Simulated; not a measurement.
All numbers below come from an electronic-structure code, DFT PBE, scalar-relativistic, plane waves, PAW. Cutoff 420 eV, Γ-centred meshes of about 0.25 Å⁻¹ or finer for metals and 0.3 Å⁻¹ for insulators (2π included), Gaussian smearing. No spin polarisation.

These are static total energies at zero pressure.

Two forms of Sn3C5 were relaxed alike.

1.

```yaml
crystal:
  lattice:
    - [4.72431, 0.00000, 0.00000]
    - [0.00000, 4.72431, 0.00000]
    - [0.00000, 0.00000, 4.72431]
  atoms:
    - { symbol: Sn, position: [0.50000, 0.00000, 0.50000] }
    - { symbol: Sn, position: [0.00000, 0.50000, 0.50000] }
    - { symbol: Sn, position: [0.50000, 0.50000, 0.00000] }
    - { symbol: C, position: [0.00000, 0.00000, 0.00000] }
    - { symbol: C, position: [0.20182, 0.79818, 0.79818] }
    - { symbol: C, position: [0.79818, 0.20182, 0.79818] }
    - { symbol: C, position: [0.79818, 0.79818, 0.20182] }
    - { symbol: C, position: [0.20182, 0.20182, 0.20182] }
```

2.

```yaml
crystal:
  lattice:
    - [3.72925, 0.00000, 0.00000]
    - [0.00000, 3.72925, 0.00000]
    - [0.00000, 0.00000, 9.34430]
  atoms:
    - { symbol: Sn, position: [0.50000, 0.50000, 0.18783] }
    - { symbol: Sn, position: [0.50000, 0.50000, 0.81217] }
    - { symbol: Sn, position: [0.00000, 0.00000, 0.50000] }
    - { symbol: C, position: [0.00000, 0.00000, 0.14173] }
    - { symbol: C, position: [0.00000, 0.00000, 0.85827] }
    - { symbol: C, position: [0.00000, 0.00000, 0.00000] }
    - { symbol: C, position: [0.50000, 0.50000, 0.42967] }
    - { symbol: C, position: [0.50000, 0.50000, 0.57033] }
```

Question: Which is lower in energy, and by how much?

Answer: Cell 2 is lower, by 42 meV/atom. Cell 1 has Sn and C ordered on diamond sites, space group P-43m (No. 215), 13.2 Å³/atom and no gap on its mesh; cell 2 has space group P4/mmm (No. 123), 16.2 Å³/atom and no gap. Counting C atoms around Sn (those within 1.25 times the shortest such distance or 1.15 times the sum of covalent radii, 1.27 where that leaves under three; a plus sign parts nearer from farther groups; the shortest distance is added where it exceeds 1.18 times the sum of covalent radii; a slash parts the counts of unlike sites), cell 1 has Sn 4 and cell 2 has Sn 1+4/8+2 from 2.7 Å. Cell 1 and cell 2 both hold C–C units of three or more atoms. The lower one is the more open, so pressure narrows the difference. Even the lower one lies +1.20 eV/atom against the reference forms of the elements (uncorrected), so neither is stable at this level. Both come from trial cells of a structure search, whose lowest cell (Cmmm, 21.6 Å³/atom) lies 1.09 eV/atom below the lower of the two.

Cells relaxed within their symmetry can be saddle points. Some types were kept out of the candidates beforehand, so the set may lack a known form.

Run times: 3 of the runs behind this (PBE cell relaxation; inputs of 8 to 16 atoms) took 70 s to 25 min of wall time each, on one thread of Arm Neoverse V2. Launch command: `dft run input.yaml --threads 1 --pin off --max-ram 2560MiB --backend cpu --events-out ev --progress --plain --runs-dir out`. The hosts were shared, so the times are rough. The program was a development build.
